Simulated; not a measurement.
Relaxed sheet of YbIBr:

```yaml
crystal:
  lattice:
    - [4.14229, 0.00000, 0.00000]
    - [-2.07114, 3.58733, 0.00000]
    - [0.00000, 0.00000, 32.00000]
  periodic: [true, true, false]
  atoms:
    - { symbol: Yb, position: [0.00000, 0.00000, 0.50315] }
    - { symbol: Br, position: [0.33333, 0.66667, 0.55658] }
    - { symbol: I, position: [0.33333, 0.66667, 0.44027] }
```

Theory: DFT PBE+D3(BJ), scalar-relativistic, plane waves, PAW. Plane waves to 420 eV, a k mesh through Γ of 9×9×1 on the computed 3-atom cell and Gaussian smearing (0.02 eV); no spin polarisation. No periodic images along c.

Atoms relax at each strain; gaps are the least on the k mesh and, where one was run, the band path; stress is positive in compression. Unstrained, the thickness is 3.722 Å; its gap was read on the k mesh alone and doesn't compare with the rows, so it is left out.

Under strain along x (y held):

```csv
strain (%),ΔE (meV/cell),σxx (N/m),σyy (N/m),gap,thickness (Å)
-2,?,?,?,?,?
+2,5.0,-0.53,-0.19,0.76 eV,3.702
+5,29.6,-1.22,-0.49,0.80 eV,3.675
```

Question: Fill in the missing row.

Answer: ΔE (meV/cell): 5.5, σxx (N/m): 0.61, σyy (N/m): 0.20, gap: 0.68 eV, thickness (Å): 3.743.

Spin-orbit coupling is left out, which matters for the bands of heavy elements. Without a Hubbard U the f levels lie too near the Fermi level, so gaps, band edges and the localisation of f electrons are unreliable. The sheet is a generated trial structure of the 1H type, which may not exist. Gaps are read on the k points sampled, so a band crossing between them can be missed.

The stresses at ±2 % give C11 = 28 N/m along the strain and C12 = 10 N/m across it. The energy's curvature, (ΔE₊ + ΔE₋)/(ε²·A) with A = 14.86 Å², gives 28 N/m for C11.

Wall time of the runs with 3 atoms in the input, where recorded: PBE+D3(BJ) cell relaxation, 25 s; PBE+D3(BJ) relaxation (3 runs), 73 s to 1.7 min each. They ran on 2 threads of Arm Neoverse V1. Launch command: `dft run input.yaml --threads 2 --pin off --max-ram 4096MiB --backend cpu --events-out ev --progress --plain --runs-dir out`. Each time covers all that its run computed. The hosts were shared with other jobs. The program was a development build.
